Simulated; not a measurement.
**Calculated with an electronic-structure code: KC, settings compared**

input.yaml:

```yaml
crystal:
  lattice:
    - [0.0, 2.953763, 2.953763]
    - [2.953763, 0.0, 2.953763]
    - [2.953763, 2.953763, 0.0]
  atoms:
    - { symbol: K, position: [0.0, 0.0, 0.0] }
    - { symbol: C, position: [0.5, 0.5, 0.5] }
  symmetry: { tolerance: 0.0003 }
kpoints:
  mp_grid: { grid: [5, 5, 5], shift: [0, 0, 0] }
magnetization:
  spin_polarized: false
scf:
  occupations: { method: fermi_dirac }
hamiltonian:
  pseudopotentials: { kind: paw }
  xc: r2scan
basis:
  ecutwfc: 500
output:
  forces: true
  stress: true
  eigenvalues: true
```

Run with:

```bash
dft run input.yaml --threads 1 --pin off --max-ram 2560MiB --backend cpu --events-out ev --progress --plain --runs-dir out
```

Origin of the cell: a known structure type with other elements, at an estimated volume, so it need not be a known compound.

The smearing width isn't typed, so it takes its default of 0.1 eV.

Output of this run (shortened):

```
Pseudopotentials: kind: paw
Pseudopotential: K, paw, valence charge 9, recommended cutoff 500 eV (meta_gga), K.paw
Pseudopotential: C, paw, valence charge 4, recommended cutoff 500 eV (meta_gga), C.paw
Functional definition: r2SCAN
  exchange = r2scan_x(k0 = k0, k1 = k1, a1 = a1)
  correlation = r2scan_c
Crystal: 2 atoms, lattice volume = 51.541 Å³
Basis set: ecut = 500 eV, 1363 PW (Γ), exchange–correlation on 128×128×128 points (64 copies of the dense FFT grid, shifted against one another)
Bands: 11, of which v1, the nominal top of the filled ones, is band 7 counted from 1 (6 counted from 0)
Symmetry: 48 space group operations
Space group: Fm-3m (ITA 225), of the structure as read, at distance tolerance 1.1e-3 Å
[… 7 lines left out …]
Initial density: superposition of atomic densities (neutral atoms: chi_scale 0, normalization atom), corrected by the library's trained network
Functional: x = r2scan, c = r2scan; τ floored in thin density (d = 2e-4 eV/Å³)
SCF iter   1: F=—  HF=-1788.348059 eV  Δρ=4.12e-3  dr2=4.37e-3  dr2_τ=3.59e-3
SCF iter   2: F=—  HF=-1788.357354 eV  Δρ=2.07e-3  dr2=1.01e-3  dr2_τ=5.77e-5
SCF iter   3: F=—  HF=-1788.357411 eV  Δρ=2.87e-4  dr2=6.66e-5  dr2_τ=2.54e-6
SCF iter   4: F=—  HF=-1788.357425 eV  Δρ=1.38e-4  dr2=7.08e-6  dr2_τ=1.76e-6
SCF iter   5: F=—  HF=-1788.357427 eV  Δρ=5.05e-5  dr2=9.49e-7  dr2_τ=7.13e-8
SCF iter   6: F=-1788.357428 eV  HF=-1788.357428 eV  Δρ=7.83e-6  dr2=2.48e-8  dr2_τ=3.66e-9
SCF 1 converged in 6 iterations: F = -1788.357428 eV  dr2 = 2.48e-8
SCF converged after 6 iterations
Free energy (F): -1788.357428 eV
Harris-Foulkes:  -1788.357428 eV  (|F-HF|=2.71e-8)
Internal energy: -1788.174656 eV  (E = F + TS)
E sigma→0 (E₀):  -1788.266042 eV
Entropy (-TS):   -0.182771 eV (-91.386 meV/atom)
Fermi energy:    2.680732 eV
--- Per-component energies (eV) ---
  E_band       = -124.339088
  E_kinetic    = 330.793887
  E_local      = -680.977340  (includes V_loc(G=0)·N_el)
  E_nonlocal   = 40.805162
  E_hartree    = 222.301133
  E_xc         = -176.106386
  E_vxc        = -244.402182  (∫ρ·V_xc dr)
  E_paw        = -887.127177  (= ΣΔE_a)
  E_vpaw       = -29.693217  (= ΣTr[D̂ρ^β])
  E_aug_tail   = -0.000001  (compensation charges beyond the density's cutoff)
  E_vtau       = 14.529270  (kinetic-family band-sum trace: ∫τ·v_τ [+ j·A + Jᵃ·Aᵃ] dr)
  E_ewald      = -637.642976
  E_core_change = -0.220959  (= ΣΔE_core)
  E_smearing   = -0.182771  (= −TS)
  Σ components = -1788.357428   (vs F -1788.357428, Δ=0.00e0)
--- Forces (eV/Å), atoms counted from 1 ---
  atom   1  K     -0.000000     0.000000     0.000000
  atom   2  C      0.000000    -0.000000    -0.000000
  max |Σ_I F_I| component: 0.0 eV/Å
--- Stress (GPa, compression-positive) ---
        0.484972       0.000000      -0.000000
        0.000000       0.484972      -0.000000
        0.000000      -0.000000       0.484972
  P = ⅓ Tr σ = 0.4850 GPa (4.850 kbar)
```

The same input was run again with these changes:

1. `hamiltonian.pseudopotentials` { kind: paw } → { kind: paw, source: jth }; `crystal.symmetry` { tolerance: 0.0003 } → { detect: false }; `scf.eigensolver.kind` default → davidson
2. `scf.occupations.method` fermi_dirac → cold; `scf.occupations.width` default → 0.025
3. `scf.occupations.method` fermi_dirac → tetrahedron; `scf.mixing.preconditioner` default → ldos
4. `scf.mixing.algorithm` default → broyden; `scf.mixing.beta` default → 0.2; `scf.mixing.preconditioner` default → resta

| run | end | SCF iterations | P (GPa) | max force component (eV/Å) | moment (μB) | ΔE(σ→0) (meV/atom) |
| --- | --- | --- | --- | --- | --- | --- |
| base | converged | 6 | 0.48 | 0.000 | – | 0 |
| 1 | converged | 9 | 0.59 | 0.000 | – | – |
| 2 | converged | 6 | 0.72 | 0.000 | – | 6.52 |
| 3 | input refused | 0 | – | – | – | – |
| 4 | converged | 7 | 0.49 | 0.000 | – | 0.00 |

Energies are compared only where functional, datasets, charge and starting cell are the same.

Caveats of the base run: no moments, though an odd count or open d shells may carry them; the k mesh is coarse if the cell is a metal.

Run 1: the cutoff lies below the datasets' advice.

The base run ran for 1.6 s on 1 thread of Arm Neoverse V2, on a shared host, peak memory 0.4 GiB, from the program's own first density.
